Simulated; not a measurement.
Na4HgP2: reading a single point

```yaml
crystal:
  lattice:
    - [5.00671, 0.02790, -0.05833]
    - [-2.47919, 4.37506, -0.01466]
    - [-0.11490, -3.01171, 8.61339]
  atoms:
    - { symbol: Na, position: [0.21931, 0.42084, 0.59570] }
    - { symbol: Na, position: [0.71783, 0.52286, 0.38474] }
    - { symbol: Hg, position: [0.96209, 0.02483, 0.02860] }
    - { symbol: P, position: [0.07666, 0.19078, 0.30150] }
    - { symbol: P, position: [0.95249, 0.80218, 0.71020] }
    - { symbol: Na, position: [0.43018, 0.76155, 0.23961] }
    - { symbol: Na, position: [0.61231, 0.17816, 0.78955] }
```

Level: r2SCAN, no spin polarisation; 500 eV; 4×4×2 (shifted by 0.5, 0, 0.5 steps) mesh; fermi-dirac occupations (width 0.1 eV); the program, fixed geometry.

(1) Is there a gap, and of what kind?

(2) Give the Bader charges.

(3) What is the formation energy?

(4) Which atom feels the largest force, and which way?

(5) What does the stress say?

Origin: a known structure type with other elements, at an estimated volume, so it need not be a known compound. Caveats: an odd or shifted mesh can miss the band edges, so this level's true gap may be smaller; no spin-orbit coupling, which can shift this gap by tenths of an eV; atoms or cell far from equilibrium.

Results:

(1) The gap on the k mesh is 1.20 eV; the mesh may miss the band edges, so the true gap of this level can be smaller.

(2) Bader charges in e: Na +0.81, Hg -0.22, P -1.59 to -1.42. In the mean Na gives up most and P takes most.

(3) -0.32 eV an atom against the elements' usual phases (free molecules for gases, crystals otherwise, with no correction for O₂ or N₂), so it is bound against them; other compounds may still compete. Relaxing would lower it.

(4) The largest is on Hg3: 2.28 eV/Å, components (0.70, -0.15, -2.16). It makes 158° with the line to a nearest neighbour, P4 at 2.35 Å, pointing away from it.

(5) The pressure is -0.1 GPa (compression positive), so with the atoms held at these fractions the cell is close to zero pressure; the forces are large, so a full relaxation may end otherwise. The principal stresses -1.6, 0.2, 1.0 GPa differ, so its shape would change too.

Cost: the run behind this (7 atoms in its input) took 91 s (wall time) on one thread (processor not recorded). The program was a development build.
